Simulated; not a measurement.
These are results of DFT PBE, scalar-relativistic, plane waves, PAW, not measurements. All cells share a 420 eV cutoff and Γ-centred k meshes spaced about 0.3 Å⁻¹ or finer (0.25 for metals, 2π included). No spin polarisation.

All energies are static (0 K, no zero-point motion).

Two relaxed structures of SbSe5:

A.

```
Sb Se
1.0
     3.74537    2.16239    3.62857
    -3.74537    2.16239    3.62857
     0.00000   -4.32478    3.62857
Sb Se
1 5
Direct
  0.50000 0.50000 0.50000
  0.50000 0.50000 0.00000
  0.00000 0.50000 0.50000
  0.50000 0.00000 0.50000
  0.19603 0.19603 0.19603
  0.80397 0.80397 0.80397
```

B.

```
Sb Se
1.0
     3.76864    2.17582    5.85216
    -3.76864    2.17582    5.85216
     0.00000   -4.35165    5.85216
Sb Se
1 5
Direct
  0.21466 0.21466 0.21466
  0.96321 0.47384 0.96321
  0.96321 0.96321 0.47384
  0.47384 0.96321 0.96321
  0.04442 0.04442 0.04442
  0.88676 0.88676 0.88676
```

**Question.** Which would you expect to be lower, and how large is the difference?

**Answer.** A is lower, by 46 meV/atom. A has space group R-3m (No. 166), 29.4 Å³/atom and no gap on its mesh; B has space group R3m (No. 160), 48.0 Å³/atom and no gap. Counting Se atoms around Sb (those within 1.25 times the shortest such distance or 1.15 times the sum of covalent radii; a plus sign parts nearer from farther groups), A has Sb 6+2 and B has Sb 3+1. A holds Se–Se nets (shortest 2.63 Å); B holds Se–Se bonds in all directions (shortest 2.62 Å). The denser one is the lower, and pressure would at first widen the difference. Even the lower one lies +0.11 eV/atom against the reference forms of the elements (uncorrected), so neither is stable at this level. Both come from trial cells of a structure search, whose lowest cell (P-3m1, 28.1 Å³/atom) lies 94 meV/atom below the lower of the two.

These runs have no spin–orbit coupling, which can matter for Sb. In R-3m, R3m an odd number of electrons in the primitive cell allows no gap without spin; a larger cell or a magnetic state could open one. Cells relaxed within their symmetry can be saddle points. Some structure types and database cells were kept out of the candidates from the start, so a known form may be missing.

A has more near contacts around antimony than B, which may contribute to its lower energy, though the runs do not separate this from the selenium bonding. Its six near neighbours suggest delocalised, electron-rich p bonding with a largely inactive Sb lone pair, whereas the three short contacts in B resemble the pyramidal coordination of Sb(III), set in a very open framework. In both cells even the shortest Se–Se contacts, 2.63 and 2.62 Å, are clearly longer than a normal single bond. Selenium thus forgoes the strong two-centre bonds of its chains and rings, which probably explains much of the cost against the elements.

Density alone does not set the energy scale: the P-3m1 cell is only slightly denser than A yet lies 94 meV/atom lower, so the bonding arrangement must matter too. PBE lacks long-range dispersion, which would probably favour A over B further. The positive energy fits the known chemistry, in which Sb2Se3 is the stable selenide and excess selenium separates; decomposition into those two phases, not into the elements, is the stricter test, and it is not computed here.

Run times: 3 of the runs behind this (PBE cell relaxation; inputs of 6 atoms) needed 59 s to 7 min of wall time each, on one thread of AMD EPYC 7R43 (Zen 3). Launch command: `dft run input.yaml --threads 1 --pin off --max-ram 2560MiB --backend cpu --events-out ev --progress --plain --runs-dir out`. The hosts were shared, so the times are rough. The program was a development build.
